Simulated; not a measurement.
# ZnSnN2: what a guessed cell relaxes into

The task: take a trial cell of ZnSnN2 to zero force and stress.

Program: an electronic-structure code. Level of theory: DFT PBE, scalar-relativistic, plane waves, PAW. These are calculated values, not measurements.

## 1. The structure to begin with

The structure is tetragonal, space group P4/mmm (No. 123). Conventional cell: a = 4.078 Å, b = 4.078 Å, c = 3.848 Å, α = 90.00°, β = 90.00°, γ = 90.00°. Zn (site symmetry 4/mmm) is surrounded by 8 N at 2.80 Å and 4 Sn at 2.88 Å. Around Sn (site symmetry 4/mmm) lie 8 N at 2.80 Å and 4 Zn at 2.88 Å. N (site symmetry mmm) has 4 Zn at 2.80 Å and 4 Sn at 2.80 Å and 4 N at 2.88 Å as nearest neighbours.

As a file:

```
Zn Sn N
1.0
     4.07832    0.00000    0.00000
     0.00000    4.07832    0.00000
     0.00000    0.00000    3.84756
Zn Sn N
1 1 2
Direct
  0.00000 0.00000 0.00000
  0.50000 0.50000 0.00000
  0.50000 0.00000 0.50000
  0.00000 0.50000 0.50000
```

A structure generator made this guess: species swapped into a database cell of FeNiPt2 (P4/mmm, No. 123), with Zn on the Fe sites, Sn on the Ni sites and N on the Pt sites. Its size is a rough estimate.

## 2. The guess as it stands, on a coarse mesh

input.yaml

```yaml
crystal:
  lattice:
    - [4.07831566, 0.0, 0.0]
    - [0.0, 4.07831566, 0.0]
    - [0.0, 0.0, 3.84755871]
  atoms:
    - { symbol: Zn, position: [0.0, 0.0, 0.0] }
    - { symbol: Sn, position: [0.5, 0.5, 0.0] }
    - { symbol: "N", position: [0.5, 0.0, 0.5] }
    - { symbol: "N", position: [0.0, 0.5, 0.5] }
basis:
  ecutwfc: 420
kpoints:
  mp_grid: { grid: [4, 4, 4] }
hamiltonian:
  xc: pbe
scf:
  occupations: { method: gaussian, width: 0.1 }
  lower_state_search: "off"
output:
  forces: true
  stress: true
  eigenvalues: true
```

Launch:

```
> dft run input.yaml --threads 1 --pin off --max-ram 2560MiB --backend cpu --events-out ev --progress --plain --runs-dir out
```

Standard output, cut to the lines that bear on the results:

```text
Warning: RAYON_NUM_THREADS=1 ignored (pool sized by the plan → 1); use --threads N
[...]
Pseudopotentials: kind: paw
Pseudopotential: Zn, paw, valence charge 12, recommended cutoff 420 eV (normal), Zn.paw
Pseudopotential: Sn, paw, valence charge 14, recommended cutoff 420 eV (normal), Sn.paw
Pseudopotential: N, paw, valence charge 5, recommended cutoff 420 eV (normal), N.paw
Functional definition: PBE
[...]
Crystal: 4 atoms, lattice volume = 63.995 Å³
Basis set: ecut = 420 eV, 1277 PW (Γ), exchange–correlation on 60×60×54 points (8 copies of the dense FFT grid, shifted against one another)
Bands: 22, of which v1, the nominal top of the filled ones, is band 18 counted from 1 (17 counted from 0)
Symmetry: 16 space group operations
Space group: P4/mmm (ITA 123), of the structure as read, at distance tolerance 4.0e-5 Å
k-points: 18 of 64
[...]
SCF iter   1: F=—  HF=-10103.885082 eV  |F-HF|=—  |Δ(HF+E_count)|=         —  Δρ=5.48e-3  dr2=1.36e-2  ethr=1.77e-3  ⟨swp⟩=5.9  Hψ=1877  notcnv=0
[...]
SCF iter   8: F=-10103.881076 eV  HF=-10103.881076 eV  |F-HF|=3.90e-9  |Δ(HF+E_count)|=   1.23e-7  Δρ=4.68e-6  dr2=1.26e-8  ethr=2.78e-10  ⟨swp⟩=4.5  Hψ=1409  notcnv=0
[...]
SCF converged after 8 iterations
Free energy (F): -10103.881076 eV
[...]
E sigma→0 (E₀):  -10103.871759 eV
Entropy (-TS):   -0.018634 eV (-4.658 meV/atom)
Fermi energy:    7.998625 eV
[...]
--- Forces (eV/Å), atoms counted from 1 ---
  atom   1  Zn    -0.00000000    -0.00000000     0.00000000
  atom   2  Sn     0.00000000     0.00000000     0.00000000
  atom   3  N      0.00000000     0.00000000     0.00000000
  atom   4  N      0.00000000     0.00000000     0.00000000
[...]
--- Stress (GPa, compression-positive) ---
       -7.550325       0.000000       0.000000
        0.000000      -7.550325       0.000000
        0.000000       0.000000     -28.429507
  P = ⅓ Tr σ = -14.5101 GPa (-145.101 kbar)
--- Band table (eV; the first three rows and the last of 18) ---
  k-point 0: bands = ["-13.3063", "-13.2947", "-13.2742", "-13.2199", "-13.2199", "-6.0700", "-3.7609", "0.8028", "1.0106", "1.0826", "1.1745", "1.1745", "2.6571", "4.7232", "4.7232", "5.0716", "7.3621", "8.1211", "8.1211", "8.5035", "11.5870", "11.5870"]
[...]
```

Wall time 2.2 s (1 thread of Intel Xeon at 2.70GHz, shared host); peak memory 0.36 GiB.

Read-out: pressure -14.5 GPa, largest force 0.00 eV/Å, gap on this mesh none (metal). A cheap, loose relaxation comes first.

## 3. A loose first relaxation

input.yaml: that of step 2 with these lines changed.

```diff
@@ -23 +23,6 @@
   eigenvalues: true
+relax:
+  adjacent_minimum: "off"
+  f_tol: 0.04
+  max_steps: 70
+  cell: { stress_tol: 0.4 }
```

Launch:

```
> dft run input.yaml --threads 1 --pin off --max-ram 2560MiB --backend cpu --events-out ev --progress --plain --runs-dir out
```

Standard output:

```text
Warning: RAYON_NUM_THREADS=1 ignored (pool sized by the plan → 1); use --threads N
Engine: dft, x86_64-unknown-linux-gnu
[... 5 set-up lines as earlier in the session ...]
  parameter kappa = 0.804
  parameter beta = 0.06672455060314922
  exchange = pbe_x(kappa = kappa, mu = beta*pi^2/3)
  correlation = pbe_c(beta = beta)
Crystal: 4 atoms, lattice volume = 63.995 Å³
Basis set: ecut = 420 eV, 1277 PW (Γ), exchange–correlation on 60×60×54 points (8 copies of the dense FFT grid, shifted against one another)
Bands: 22, of which v1, the nominal top of the filled ones, is band 18 counted from 1 (17 counted from 0)
[... 2 set-up lines as earlier in the session ...]
k-points: 18 of 64
Non-local potential: Zn, projectors of the file, l = 0: 2, l = 1: 2, l = 2: 3, l = 3: 1
Non-local potential: Sn, projectors of the file, l = 0: 2, l = 1: 2, l = 2: 2, l = 3: 2
Non-local potential: N, projectors of the file, l = 0: 2, l = 1: 2, l = 2: 1
PAW form: soft (Blöchl's): semilocal exchange-correlation on the pseudo side does not see the compensation charge
PAW one-centre angular grid: Zn, 590 points (default); XC on 64 Gauss nodes
PAW one-centre angular grid: Sn, 590 points (default); XC on 64 Gauss nodes
PAW one-centre angular grid: N, 110 points (default); XC on 64 Gauss nodes
Initial density: superposition of atomic densities (neutral atoms: chi_scale 0, normalization atom), corrected by the library's trained network
Initial wavefunctions: pseudopotential atomic-orbital guess
Functional: x = pbe(κ = 0.804, μ = 0.2195149727645171), c = pbe(β = 0.06672455060314922)
SCF iter   1: F=—  HF=-10103.885082 eV  |F-HF|=—  |Δ(HF+E_count)|=         —  Δρ=5.48e-3  dr2=1.36e-2  ethr=1.77e-3  ⟨swp⟩=5.9  Hψ=1877  notcnv=0
preconditioner: auto → Kerker (q_TF=auto, 2.479 Å⁻¹)  [metal: Δε(μ)=0.051 eV  Ē_g=12.203 eV  σ=0.100 eV  W_gap=0.28  n_scr=18 (ndim 8)  ℏωp=27.9 eV  f_vac=0.000  D(μ)=3.46/eV (n_scr^D=30)]
SCF iter   2: F=—  HF=-10103.882296 eV  |F-HF|=—  |Δ(HF+E_count)|=   2.79e-3  Δρ=2.65e-3  dr2=4.72e-3  ethr=3.76e-5  ⟨swp⟩=1.4  Hψ=564  notcnv=0
SCF iter   3: F=—  HF=-10103.881219 eV  |F-HF|=—  |Δ(HF+E_count)|=   1.08e-3  Δρ=7.40e-4  dr2=5.66e-4  ethr=1.31e-5  ⟨swp⟩=2.4  Hψ=697  notcnv=0
SCF iter   4: F=—  HF=-10103.881075 eV  |F-HF|=—  |Δ(HF+E_count)|=   1.44e-4  Δρ=3.87e-4  dr2=1.61e-4  ethr=1.57e-6  ⟨swp⟩=2.3  Hψ=639  notcnv=0
SCF iter   5: F=—  HF=-10103.881053 eV  |F-HF|=—  |Δ(HF+E_count)|=   2.20e-5  Δρ=2.10e-4  dr2=1.72e-5  ethr=4.48e-7  ⟨swp⟩=2.1  Hψ=585  notcnv=0
SCF iter   6: F=—  HF=-10103.881075 eV  |F-HF|=—  |Δ(HF+E_count)|=   2.22e-5  Δρ=8.11e-5  dr2=3.13e-6  ethr=4.79e-8  ⟨swp⟩=2.4  Hψ=661  notcnv=0
SCF iter   7: F=—  HF=-10103.881075 eV  |F-HF|=—  |Δ(HF+E_count)|=  4.95e-10  Δρ=2.18e-5  dr2=2.84e-7  ethr=8.70e-9  ⟨swp⟩=2.0  Hψ=700  notcnv=0
SCF iter   8: F=-10103.881076 eV  HF=-10103.881076 eV  |F-HF|=3.90e-9  |Δ(HF+E_count)|=   1.23e-7  Δρ=4.68e-6  dr2=1.26e-8  ethr=2.78e-10  ⟨swp⟩=4.5  Hψ=1409  notcnv=0
SCF 1 converged in 8 iterations: F = -10103.881076 eV  dr2 = 1.26e-8
relax step   1: F+E_penalty+E_count = -10103.88107559 eV  Δ(F+E_penalty+E_count) = +0.000e0 eV  max|allowed force component| = 5.002e-29 eV/Å  Δτ_max = 0.0000 Å  P = -14.510 GPa  Ω = 63.995 Å³  (8 SCF iters, dr2 threshold 1.00e-7 eV, accepted)
Crystal: 4 atoms, lattice volume = 59.457 Å³
Basis set: ecut = 420 eV, 1157 PW (Γ), exchange–correlation on 60×60×54 points (8 copies of the dense FFT grid, shifted against one another)
Initial density: handed on by an earlier stage of this run
Initial wavefunctions: those handed on with the density
iter 1 solved again at ethr=4.88e-4 eV; its pass at ethr=3.10e-3 eV (dr2=1.76e-1 eV) is discarded
SCF iter   1: F=—  HF=-10104.513992 eV  |F-HF|=—  |Δ(HF+E_count)|=         —  Δρ=1.42e-2  dr2=1.76e-1  ethr=4.88e-4  ⟨swp⟩=1.0  Hψ=2339  notcnv=0
preconditioner: auto → Kerker (q_TF=auto, 2.509 Å⁻¹)  [metal: Δε(μ)=0.078 eV  Ē_g=12.500 eV  σ=0.100 eV  W_gap=0.40  n_scr=18 (ndim 8)  ℏωp=28.9 eV  f_vac=0.000  D(μ)=3.45/eV (n_scr^D=30)]
SCF iter   2: F=—  HF=-10104.491611 eV  |F-HF|=—  |Δ(HF+E_count)|=   2.24e-2  Δρ=5.87e-3  dr2=3.50e-2  ethr=4.88e-4  ⟨swp⟩=1.2  Hψ=400  notcnv=0
SCF iter   3: F=—  HF=-10104.488022 eV  |F-HF|=—  |Δ(HF+E_count)|=   3.59e-3  Δρ=2.32e-3  dr2=1.94e-3  ethr=9.72e-5  ⟨swp⟩=2.1  Hψ=567  notcnv=0
SCF iter   4: F=—  HF=-10104.486871 eV  |F-HF|=—  |Δ(HF+E_count)|=   1.15e-3  Δρ=1.06e-3  dr2=3.59e-4  ethr=5.38e-6  ⟨swp⟩=2.3  Hψ=616  notcnv=0
SCF iter   5: F=—  HF=-10104.486862 eV  |F-HF|=—  |Δ(HF+E_count)|=   9.44e-6  Δρ=4.63e-4  dr2=1.71e-4  ethr=9.98e-7  ⟨swp⟩=2.4  Hψ=707  notcnv=0
SCF iter   6: F=—  HF=-10104.486834 eV  |F-HF|=—  |Δ(HF+E_count)|=   2.76e-5  Δρ=7.39e-5  dr2=4.54e-6  ethr=4.75e-7  ⟨swp⟩=2.0  Hψ=499  notcnv=0
SCF iter   7: F=—  HF=-10104.486834 eV  |F-HF|=—  |Δ(HF+E_count)|=   9.53e-8  Δρ=1.95e-5  dr2=4.16e-7  ethr=1.26e-8  ⟨swp⟩=2.4  Hψ=621  notcnv=0
SCF iter   8: F=-10104.486834 eV  HF=-10104.486834 eV  |F-HF|=4.38e-9  |Δ(HF+E_count)|=   2.72e-8  Δρ=7.03e-6  dr2=3.59e-8  ethr=1.11e-9  ⟨swp⟩=6.0  Hψ=1752  notcnv=0
SCF 2 converged in 8 iterations: F = -10104.486834 eV  dr2 = 3.59e-8
relax step   2: F+E_penalty+E_count = -10104.48683441 eV  Δ(F+E_penalty+E_count) = -6.058e-1 eV  max|allowed force component| = 5.549e-29 eV/Å  Δτ_max = 0.0000 Å  P = -12.210 GPa  Ω = 59.457 Å³  energy of the carried Pulay correction = +1.012e-2 eV  (8 SCF iters, dr2 threshold 4.00e-7 eV, accepted)
Crystal: 4 atoms, lattice volume = 55.937 Å³
Basis set: ecut = 420 eV, 1067 PW (Γ), exchange–correlation on 60×60×54 points (8 copies of the dense FFT grid, shifted against one another)
iter 1 solved again at ethr=9.42e-4 eV; its pass at ethr=3.10e-3 eV (dr2=3.39e-1 eV) is discarded
SCF iter   1: F=—  HF=-10105.072899 eV  |F-HF|=—  |Δ(HF+E_count)|=         —  Δρ=2.25e-2  dr2=3.39e-1  ethr=9.42e-4  ⟨swp⟩=1.6  Hψ=2640  notcnv=0
preconditioner: auto → Kerker (q_TF=auto, 2.535 Å⁻¹)  [metal: Δε(μ)=0.072 eV  Ē_g=12.842 eV  σ=0.100 eV  W_gap=0.39  n_scr=18 (ndim 8)  ℏωp=29.8 eV  f_vac=0.000  D(μ)=3.76/eV (n_scr^D=30)]
SCF iter   2: F=—  HF=-10105.027408 eV  |F-HF|=—  |Δ(HF+E_count)|=   4.55e-2  Δρ=8.47e-3  dr2=6.68e-2  ethr=9.42e-4  ⟨swp⟩=2.2  Hψ=459  notcnv=0
SCF iter   3: F=—  HF=-10105.019628 eV  |F-HF|=—  |Δ(HF+E_count)|=   7.78e-3  Δρ=3.51e-3  dr2=3.14e-3  ethr=1.85e-4  ⟨swp⟩=2.1  Hψ=622  notcnv=0
SCF iter   4: F=—  HF=-10105.018021 eV  |F-HF|=—  |Δ(HF+E_count)|=   1.61e-3  Δρ=1.60e-3  dr2=9.71e-4  ethr=8.71e-6  ⟨swp⟩=3.4  Hψ=908  notcnv=0
SCF iter   5: F=—  HF=-10105.017808 eV  |F-HF|=—  |Δ(HF+E_count)|=   2.13e-4  Δρ=6.94e-4  dr2=3.71e-4  ethr=2.70e-6  ⟨swp⟩=2.0  Hψ=480  notcnv=0
SCF iter   6: F=—  HF=-10105.017738 eV  |F-HF|=—  |Δ(HF+E_count)|=   7.05e-5  Δρ=1.65e-4  dr2=2.97e-5  ethr=1.03e-6  ⟨swp⟩=2.4  Hψ=591  notcnv=0
SCF iter   7: F=—  HF=-10105.017732 eV  |F-HF|=—  |Δ(HF+E_count)|=   5.17e-6  Δρ=4.11e-5  dr2=1.27e-6  ethr=8.24e-8  ⟨swp⟩=2.3  Hψ=653  notcnv=0
SCF iter   8: F=-10105.017732 eV  HF=-10105.017732 eV  |F-HF|=3.40e-8  |Δ(HF+E_count)|=   3.80e-7  Δρ=1.13e-5  dr2=8.54e-8  ethr=1.11e-9  ⟨swp⟩=7.3  Hψ=2111  notcnv=0
SCF 3 converged in 8 iterations: F = -10105.017732 eV  dr2 = 8.54e-8
relax step   3: F+E_penalty+E_count = -10105.01773203 eV  Δ(F+E_penalty+E_count) = -5.309e-1 eV  max|allowed force component| = 5.916e-30 eV/Å  Δτ_max = 0.0000 Å  P = -10.721 GPa  Ω = 55.937 Å³  energy of the carried Pulay correction = +1.854e-2 eV  (8 SCF iters, dr2 threshold 4.00e-7 eV, accepted)
[... from here on, the SCF cycles and remarks between the steps are left out ...]
relax step   4: F+E_penalty+E_count = -10105.53613561 eV  Δ(F+E_penalty+E_count) = -5.184e-1 eV  max|allowed force component| = 5.276e-30 eV/Å  Δτ_max = 0.0000 Å  P = -9.391 GPa  Ω = 52.879 Å³  energy of the carried Pulay correction = +2.628e-2 eV  (8 SCF iters, dr2 threshold 4.00e-7 eV, accepted)
relax step   5: F+E_penalty+E_count = -10105.95561275 eV  Δ(F+E_penalty+E_count) = -4.195e-1 eV  max|allowed force component| = 1.183e-30 eV/Å  Δτ_max = 0.0000 Å  P = -5.780 GPa  Ω = 50.033 Å³  energy of the carried Pulay correction = +3.386e-2 eV  (8 SCF iters, dr2 threshold 4.00e-7 eV, accepted)
relax step   6: F+E_penalty+E_count = -10106.12930064 eV  Δ(F+E_penalty+E_count) = -1.737e-1 eV  max|allowed force component| = 4.326e-29 eV/Å  Δτ_max = 0.0000 Å  P = +0.085 GPa  Ω = 46.873 Å³  energy of the carried Pulay correction = +4.269e-2 eV  (7 SCF iters, dr2 threshold 4.00e-7 eV, accepted)
relax step   7: F+E_penalty+E_count = -10106.13621536 eV  Δ(F+E_penalty+E_count) = -6.915e-3 eV  max|allowed force component| = 1.026e-29 eV/Å  Δτ_max = 0.0000 Å  P = +1.679 GPa  Ω = 46.387 Å³  energy of the carried Pulay correction = +4.410e-2 eV  (6 SCF iters, dr2 threshold 4.00e-7 eV, accepted)
relax step   8: F+E_penalty+E_count = -10106.13772883 eV  Δ(F+E_penalty+E_count) = -1.513e-3 eV  max|allowed force component| = 3.540e-29 eV/Å  Δτ_max = 0.0000 Å  P = +1.016 GPa  Ω = 46.595 Å³  energy of the carried Pulay correction = +4.352e-2 eV  (6 SCF iters, dr2 threshold 4.00e-7 eV, accepted)
relax step   9: F+E_penalty+E_count = -10106.13799993 eV  Δ(F+E_penalty+E_count) = -2.711e-4 eV  max|allowed force component| = 8.875e-31 eV/Å  Δτ_max = 0.0000 Å  P = -0.076 GPa  Ω = 46.949 Å³  energy of the carried Pulay correction = +4.253e-2 eV  (6 SCF iters, dr2 threshold 4.00e-7 eV, accepted)
relax step  10: F+E_penalty+E_count = -10106.12688924 eV  Δ(F+E_penalty+E_count) = +1.111e-2 eV  max|allowed force component| = 1.972e-30 eV/Å  Δτ_max = 0.0000 Å  P = -0.420 GPa  Ω = 46.949 Å³  stress off target by 5.11e-1 GPa  SCF on the basis re-selected at this cell (its energy is not comparable with the rows above)  (6 SCF iters)
relax step  11: F+E_penalty+E_count = -10106.12748434 eV  Δ(F+E_penalty+E_count) = -5.951e-4 eV  max|allowed force component| = 1.321e-29 eV/Å  Δτ_max = 0.0000 Å  P = +0.015 GPa  Ω = 46.807 Å³  energy of the carried Pulay correction = +3.904e-4 eV  (6 SCF iters, dr2 threshold 4.00e-7 eV, accepted)
Basis set: ecut = 420 eV, 929 PW (Γ), exchange–correlation on 54×54×40 points (8 copies of the dense FFT grid, shifted against one another)
iter 1 solved again at ethr=1.14e-7 eV; its pass at ethr=3.10e-3 eV (dr2=4.12e-5 eV) is discarded
SCF iter   1: F=—  HF=-10106.127083 eV  |F-HF|=—  |Δ(HF+E_count)|=         —  Δρ=1.62e-5  dr2=2.51e-8  ethr=1.14e-7  ⟨swp⟩=2.7  Hψ=2820  notcnv=0
preconditioner: auto → Kerker (q_TF=auto, 2.611 Å⁻¹)  [metal: Δε(μ)=0.046 eV  Ē_g=14.118 eV  σ=0.100 eV  W_gap=0.25  n_scr=10 (ndim 8)  ℏωp=32.6 eV  f_vac=0.000  D(μ)=2.69/eV (n_scr^D=30)]
SCF iter   2: F=—  HF=-10106.127098 eV  |F-HF|=—  |Δ(HF+E_count)|=   1.49e-5  Δρ=9.46e-6  dr2=1.08e-8  ethr=6.97e-11  ⟨swp⟩=2.9  Hψ=799  notcnv=0
iter 3 did not close the SCF: its close was put off for the readings that it lacked (scf_convergence_deferred on its scf_iter line)
SCF iter   3: F=-10106.127098 eV  HF=-10106.127098 eV  |F-HF|=1.41e-9  |Δ(HF+E_count)|=   1.49e-8  Δρ=3.03e-6  dr2=9.47e-10  ethr=3.01e-11  ⟨swp⟩=2.0  Hψ=594  notcnv=0
iter 4 did not close the SCF: its close was put off for the readings that it lacked (scf_convergence_deferred on its scf_iter line)
SCF iter   4: F=-10106.127098 eV  HF=-10106.127098 eV  |F-HF|=2.62e-10  |Δ(HF+E_count)|=   1.98e-9  Δρ=8.59e-7  dr2=2.97e-10  ethr=2.63e-12  ⟨swp⟩=2.0  Hψ=631  notcnv=0
iter 5 did not close the SCF: its close was put off for the readings that it lacked (scf_convergence_deferred on its scf_iter line)
SCF iter   5: F=-10106.127098 eV  HF=-10106.127098 eV  |F-HF|=7.28e-12  |Δ(HF+E_count)|=  3.64e-11  Δρ=2.52e-7  dr2=3.07e-11  ethr=1.00e-12  ⟨swp⟩=2.0  Hψ=540  notcnv=0
SCF iter   6: F=-10106.127098 eV  HF=-10106.127098 eV  |F-HF|=0.00e0  |Δ(HF+E_count)|=  1.09e-11  Δρ=8.75e-8  dr2=4.68e-12  ethr=1.00e-12  ⟨swp⟩=2.1  Hψ=1057  notcnv=0
SCF 12 converged in 6 iterations: F = -10106.127098 eV  dr2 = 4.68e-12
relax step  12: F+E_penalty+E_count = -10106.12709778 eV  Δ(F+E_penalty+E_count) = +3.866e-4 eV  max|allowed force component| = 9.466e-30 eV/Å  Δτ_max = 0.0000 Å  P = +0.005 GPa  Ω = 46.807 Å³  stress off target by 6.09e-2 GPa  SCF on the basis re-selected at this cell (its energy is not comparable with the rows above)  (6 SCF iters)
basis re-selected at this cell: Δ(F+E_penalty+E_count) = +3.866e-4 eV, ΔP = -0.010 GPa vs the last step (what re-selecting the basis moved, of the pressure what is left beyond the Pulay correction that the steps carried, after the strain that the cell walked since its last selection, with what the two solves' SCF thresholds leave and, on support functions, any second-order correction that the steps lacked; it is no measure of the basis error at this ecutwfc). The dense FFT grid was sized anew with the basis: this SCF ran on 27×27×20 points, the steps before it on 30×30×20, so part of this shift can come from that change (see relax.cell in the input reference). This SCF's stress stands 6.09e-2 GPa from its target on what of the cell is left free (relax.cell.stress_tol is 4.00e-1 GPa) and its largest allowed force component is 9.47e-30 eV/Å (relax.f_tol is 4.00e-2 eV/Å): within both
SCF converged after 6 iterations
Free energy (F): -10106.127098 eV
Harris-Foulkes:  -10106.127098 eV  (|F-HF|=0.00e0)
Internal energy: -10106.113659 eV  (E = F + TS)
E sigma→0 (E₀):  -10106.120378 eV
Entropy (-TS):   -0.013439 eV (-3.360 meV/atom)
Fermi energy:    12.866510 eV
--- Per-component energies (eV) ---
  E_band       = 76.913099
  E_kinetic    = 570.867426
  E_local      = -2308.397378  (includes V_loc(G=0)·N_el)
  E_nonlocal   = 679.568774
  E_hartree    = 1116.234530
  E_xc         = -636.474330
  E_vxc        = -296.763652  (∫ρ·V_xc dr)
  E_paw        = -6224.655342  (= ΣΔE_a)
  E_vpaw       = -800.830953  (= ΣTr[D̂ρ^β])
  E_aug_tail   = -0.000193  (compensation charges beyond the density's cutoff)
  E_ewald      = -3303.257145
  E_smearing   = -0.013439  (= −TS)
  E_closure    = 0.000000  (closes the sum)
  Σ components = -10106.127098   (vs F -10106.127098, Δ=0.00e0)
--- Forces (eV/Å), atoms counted from 1 ---
  atom   1  Zn     0.00000000     0.00000000     0.00000000
  atom   2  Sn     0.00000000     0.00000000     0.00000000
  atom   3  N      0.00000000     0.00000000     0.00000000
  atom   4  N      0.00000000     0.00000000     0.00000000
  max |Σ_I F_I| component: 2.76e-29 eV/Å
--- Stress (GPa, compression-positive) ---
       -0.022983       0.000000       0.000000
        0.000000      -0.022983       0.000000
        0.000000       0.000000       0.060881
  P = ⅓ Tr σ = 0.0050 GPa (0.050 kbar)
--- Band table (eV; the first three rows and the last of 18) ---
  k-point 0: bands = ["-9.4101", "-9.0975", "-9.0388", "-8.9137", "-8.9137", "-3.5155", "0.1561", "5.5857", "5.8839", "6.1710", "6.1710", "6.2795", "7.0823", "7.0823", "9.0281", "11.3991", "11.6357", "11.6357", "12.4561", "12.9391", "20.1778", "20.1778"]
  k-point 1: bands = ["-9.1299", "-9.0552", "-9.0391", "-9.0391", "-9.0259", "-2.7002", "0.4950", "5.4200", "5.7636", "5.7636", "5.9114", "6.0126", "7.0555", "8.4307", "8.4307", "11.2541", "11.5869", "12.2635", "12.2635", "14.6431", "17.3561", "17.3561"]
  k-point 2: bands = ["-9.1606", "-9.1606", "-9.0130", "-9.0130", "-8.8469", "-1.4158", "0.9180", "3.5426", "5.5362", "5.5362", "5.6096", "5.9391", "6.6691", "10.4049", "10.4049", "10.5663", "12.9779", "12.9779", "13.2010", "14.2264", "14.2264", "15.5119"]
  k-point 17: bands = ["-9.2175", "-9.2175", "-9.0311", "-8.9512", "-8.8203", "0.1259", "0.1259", "5.4941", "6.0141", "6.1323", "6.2478", "6.2523", "6.2523", "7.1151", "7.1151", "8.1033", "9.1612", "12.5962", "12.6619", "13.3672", "19.1347", "20.2119"]
--- Relaxed structure (10 steps of the walk, 10 accepted, 2 SCFs on fresh bases) ---
  F+E_penalty+E_count = -10106.12709778 eV   max|allowed force component| = 9.466e-30 eV/Å   (the final SCF, on the basis selected at the relaxed cell)
  cell:  # Å, volume = 46.8071 Å³
    - [4.034845616693313, 1.472765525081138e-34, 0.0]
    - [1.472765525081138e-34, 4.034845616693313, 0.0]
    - [0.0, 0.0, 2.8751312052858022]
  atoms:
    - { symbol: Zn, position: [5.971250150261396e-35, 1.6210435182004517e-35, 0.0] }
    - { symbol: Sn, position: [0.5, 0.5, 0.0] }
    - { symbol: N, position: [0.5, -7.53974567274484e-36, 0.5] }
    - { symbol: N, position: [-1.895636969936605e-35, 0.5, 0.5] }
```

Wall time 27 s (1 thread of Intel Xeon at 2.70GHz, shared host); peak memory 0.38 GiB.

The steps of the relaxation:

| step | E - E(step 1) (eV/cell) | largest force component (eV/Å) | pressure (GPa) | volume (Å³) |
| --- | --- | --- | --- | --- |
| 1 | 0.0000 | 0.0000 | -14.51 | 64.00 |
| 2 | -0.6058 | 0.0000 | -12.21 | 59.46 |
| 3 | -1.1367 | 0.0000 | -10.72 | 55.94 |
| 4 | -1.6551 | 0.0000 | -9.39 | 52.88 |
| 5 | -2.0745 | 0.0000 | -5.78 | 50.03 |
| 6 | -2.2482 | 0.0000 | 0.09 | 46.87 |
| 7 | -2.2551 | 0.0000 | 1.68 | 46.39 |
| 8 | -2.2567 | 0.0000 | 1.02 | 46.59 |
| 9 | -2.2569 | 0.0000 | -0.08 | 46.95 |
| 10 | -2.2458 | 0.0000 | -0.42 | 46.95 |
| 11 | -2.2464 | 0.0000 | 0.02 | 46.81 |
| 12 | -2.2460 | 0.0000 | 0.00 | 46.81 |

Step 1 is the start. Steps 10, 12 each repeat the geometry before them on a plane-wave basis chosen anew, so the energy can jump there without any move.

|  | before | after | change |
| --- | --- | --- | --- |
| a (Å) | 4.078 | 4.035 | -1.1 % |
| b (Å) | 4.078 | 4.035 | -1.1 % |
| c (Å) | 3.848 | 2.875 | -25.3 % |
| volume (Å³/atom) | 16.00 | 11.70 | -26.9 % |
| shortest distance (Å) | 2.803 | 2.477 | -11.6 % |
| space group (0.01 Å) | P4/mmm | P4/mmm | same |

The run keeps the 16 symmetry operations of the start, so it could not have lowered the symmetry.

[end of part 1 of 2]
